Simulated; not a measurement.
**Why doesn't this Na$_{2}$Ti$_{2}$Sb$_{2}$O calculation finish?**

The cell (7 atoms) is Na$_{2}$Ti$_{2}$Sb$_{2}$O as a randomly packed, unrelaxed cell.

The calculation used DFT, r2SCAN, PAW, plane waves, scalar-relativistic.

```yaml
crystal:
  lattice:
    - [4.481327, -0.151865, 0.86205]
    - [0.109147, 5.470475, 0.133802]
    - [0.219963, 0.483281, 6.051933]
  atoms:
    - { symbol: Sb, position: [0.910601, 0.956725, 0.805488] }
    - { symbol: Sb, position: [0.470432, 0.726076, 0.164177] }
    - { symbol: Na, position: [0.315823, 0.292125, 0.484201] }
    - { symbol: Na, position: [0.884215, 0.079529, 0.250457] }
    - { symbol: Ti, position: [0.83862, 0.446536, 0.858097] }
    - { symbol: Ti, position: [0.46241, 0.768133, 0.623508] }
    - { symbol: O, position: [0.011282, 0.700523, 0.095447] }
hamiltonian:
  xc: r2scan
  pseudopotentials: { kind: paw }
basis:
  ecutwfc: 500
kpoints:
  mp_grid: { grid: [4, 4, 3] }
scf:
  occupations: { method: gaussian, width: 0.05 }
  lower_state_search: "off"
  algorithm: density_mixing
  max_iter: 80
  mixing: { algorithm: anderson, ndim: 1, beta: 0.05, preconditioner: none }
output:
  forces: true
  stress: true
```

The starting density is a sum of atomic densities corrected by a trained network, so it is already close to self-consistency.

A semilocal functional without U tends to delocalise d and f electrons, and can give a metal where the real compound is an insulator.

The run was started with:
```sh
dft run input.yaml --threads 2 --pin off --max-ram 5120MiB --backend cpu --events-out ev --progress --plain --runs-dir out
```

It took 2.8 min on 2 threads of Arm Neoverse V1 (shared host), peak memory 0.63 GiB.

```
SCF iter   1: F=-21549.052276 eV  HF=-21549.324759 eV  |F-HF|=2.72e-1  |Δ(HF+E_count)|=         —  Δρ=1.67e-2  dr2=5.28e-1  dr2_τ=9.12e-2  ethr=1.77e-3  ⟨swp⟩=6.5  Hψ=5155  notcnv=0
SCF iter   2: F=-21549.263056 eV  HF=-21549.463342 eV  |F-HF|=2.00e-1  |Δ(HF+E_count)|=   1.39e-1  Δρ=1.40e-2  dr2=2.95e-1  dr2_τ=4.65e-3  ethr=6.77e-4  ⟨swp⟩=2.0  Hψ=1646  notcnv=0  defer=35
SCF iter   3: F=-21549.366799 eV  HF=-21549.448253 eV  |F-HF|=8.15e-2  |Δ(HF+E_count)|=   1.51e-2  Δρ=1.19e-2  dr2=1.64e-1  dr2_τ=4.22e-3  ethr=3.78e-4  ⟨swp⟩=2.0  Hψ=1403  notcnv=0  defer=35
SCF iter   4: F=-21549.411866 eV  HF=-21549.442411 eV  |F-HF|=3.05e-2  |Δ(HF+E_count)|=   5.84e-3  Δρ=1.06e-2  dr2=1.04e-1  dr2_τ=3.73e-3  ethr=2.10e-4  ⟨swp⟩=2.0  Hψ=1402  notcnv=0  defer=35
SCF iter   5: F=-21549.431670 eV  HF=-21549.440482 eV  |F-HF|=8.81e-3  |Δ(HF+E_count)|=   1.93e-3  Δρ=9.73e-3  dr2=7.53e-2  dr2_τ=3.36e-3  ethr=1.33e-4  ⟨swp⟩=1.0  Hψ=1265  notcnv=0  defer=35
SCF iter   6: F=-21549.440764 eV  HF=-21549.440203 eV  |F-HF|=5.61e-4  |Δ(HF+E_count)|=   2.79e-4  Δρ=9.11e-3  dr2=5.99e-2  dr2_τ=3.06e-3  ethr=9.65e-5  ⟨swp⟩=1.0  Hψ=1265  notcnv=0  defer=35
SCF iter   7: F=-21549.445369 eV  HF=-21549.440626 eV  |F-HF|=4.74e-3  |Δ(HF+E_count)|=   4.23e-4  Δρ=8.60e-3  dr2=5.03e-2  dr2_τ=2.79e-3  ethr=7.68e-5  ⟨swp⟩=1.0  Hψ=1265  notcnv=0  defer=35
SCF iter   8: F=-21549.448033 eV  HF=-21549.441356 eV  |F-HF|=6.68e-3  |Δ(HF+E_count)|=   7.30e-4  Δρ=8.15e-3  dr2=4.35e-2  dr2_τ=2.54e-3  ethr=6.45e-5  ⟨swp⟩=1.0  Hψ=1265  notcnv=0  defer=35
SCF iter   9: F=-21549.449797 eV  HF=-21549.442217 eV  |F-HF|=7.58e-3  |Δ(HF+E_count)|=   8.61e-4  Δρ=7.74e-3  dr2=3.81e-2  dr2_τ=2.31e-3  ethr=5.58e-5  ⟨swp⟩=1.0  Hψ=1265  notcnv=0  defer=35
SCF iter  10: F=-21549.451098 eV  HF=-21549.443129 eV  |F-HF|=7.97e-3  |Δ(HF+E_count)|=   9.12e-4  Δρ=7.36e-3  dr2=3.37e-2  dr2_τ=2.10e-3  ethr=4.89e-5  ⟨swp⟩=1.0  Hψ=1265  notcnv=0  defer=35
[... 60 iterations left out ...]
SCF iter  71: F=-21549.458766 eV  HF=-21549.458668 eV  |F-HF|=9.82e-5  |Δ(HF+E_count)|=   1.34e-5  Δρ=5.01e-4  dr2=1.15e-4  dr2_τ=7.29e-6  ethr=1.60e-7  ⟨swp⟩=1.0  Hψ=1265  notcnv=0  defer=35
SCF iter  72: F=-21549.458769 eV  HF=-21549.458679 eV  |F-HF|=9.05e-5  |Δ(HF+E_count)|=   1.11e-5  Δρ=4.80e-4  dr2=1.05e-4  dr2_τ=6.67e-6  ethr=1.47e-7  ⟨swp⟩=1.0  Hψ=1265  notcnv=0  defer=35
SCF iter  73: F=-21549.458771 eV  HF=-21549.458688 eV  |F-HF|=8.34e-5  |Δ(HF+E_count)|=   8.89e-6  Δρ=4.61e-4  dr2=9.70e-5  dr2_τ=6.10e-6  ethr=1.35e-7  ⟨swp⟩=1.0  Hψ=1265  notcnv=0  defer=35
SCF iter  74: F=-21549.458778 eV  HF=-21549.458701 eV  |F-HF|=7.69e-5  |Δ(HF+E_count)|=   1.30e-5  Δρ=4.42e-4  dr2=8.92e-5  dr2_τ=5.58e-6  ethr=1.24e-7  ⟨swp⟩=1.0  Hψ=1194  notcnv=0  defer=35
SCF iter  75: F=-21549.458779 eV  HF=-21549.458708 eV  |F-HF|=7.08e-5  |Δ(HF+E_count)|=   7.69e-6  Δρ=4.24e-4  dr2=8.20e-5  dr2_τ=5.10e-6  ethr=1.14e-7  ⟨swp⟩=1.0  Hψ=1161  notcnv=0  defer=35
SCF iter  76: F=-21549.458781 eV  HF=-21549.458716 eV  |F-HF|=6.53e-5  |Δ(HF+E_count)|=   7.09e-6  Δρ=4.07e-4  dr2=7.54e-5  dr2_τ=4.67e-6  ethr=1.05e-7  ⟨swp⟩=1.0  Hψ=1161  notcnv=0  defer=35
SCF iter  77: F=-21549.458782 eV  HF=-21549.458722 eV  |F-HF|=6.02e-5  |Δ(HF+E_count)|=   6.53e-6  Δρ=3.90e-4  dr2=6.94e-5  dr2_τ=4.27e-6  ethr=9.67e-8  ⟨swp⟩=1.0  Hψ=1161  notcnv=0  defer=35
SCF iter  78: F=-21549.458784 eV  HF=-21549.458728 eV  |F-HF|=5.55e-5  |Δ(HF+E_count)|=   6.02e-6  Δρ=3.74e-4  dr2=6.38e-5  dr2_τ=3.91e-6  ethr=8.90e-8  ⟨swp⟩=1.0  Hψ=2461  notcnv=0
SCF iter  79: F=-21549.458785 eV  HF=-21549.458734 eV  |F-HF|=5.11e-5  |Δ(HF+E_count)|=   5.55e-6  Δρ=3.59e-4  dr2=5.87e-5  dr2_τ=3.58e-6  ethr=8.19e-8  ⟨swp⟩=1.0  Hψ=2461  notcnv=0
SCF iter  80: F=-21549.458786 eV  HF=-21549.458739 eV  |F-HF|=4.71e-5  |Δ(HF+E_count)|=   5.12e-6  Δρ=3.44e-4  dr2=5.41e-5  dr2_τ=3.27e-6  ethr=7.53e-8  ⟨swp⟩=1.0  Hψ=2461  notcnv=0
did not converge after 80 iterations: dr2 = 5.41e-5 (threshold 1.00e-7), under the density mixer `anderson` [...]
```

Question: What is going wrong, and which changes make it converge?

Answer: The residual is still falling at the end, but too slowly: by 4.0 decades in 80 iterations (from 5.3e-01 to 5.4e-05 eV); the run has run out of iterations. The setting at fault is “linear mixing, β 0.05, no preconditioner”: with the default settings (MSR1 mixing, preconditioner LDOS) the same cell converges in 9 iterations, with no gap on the k-mesh. With simple mixing and a small β each step removes only a small part of the error. Changes that cure it: mixing history raised to 8 (22 iterations); a switch to direct minimisation allowed after 20 iterations, with a limit of 80 (25 iterations); iteration limit raised to 200 (159 iterations).
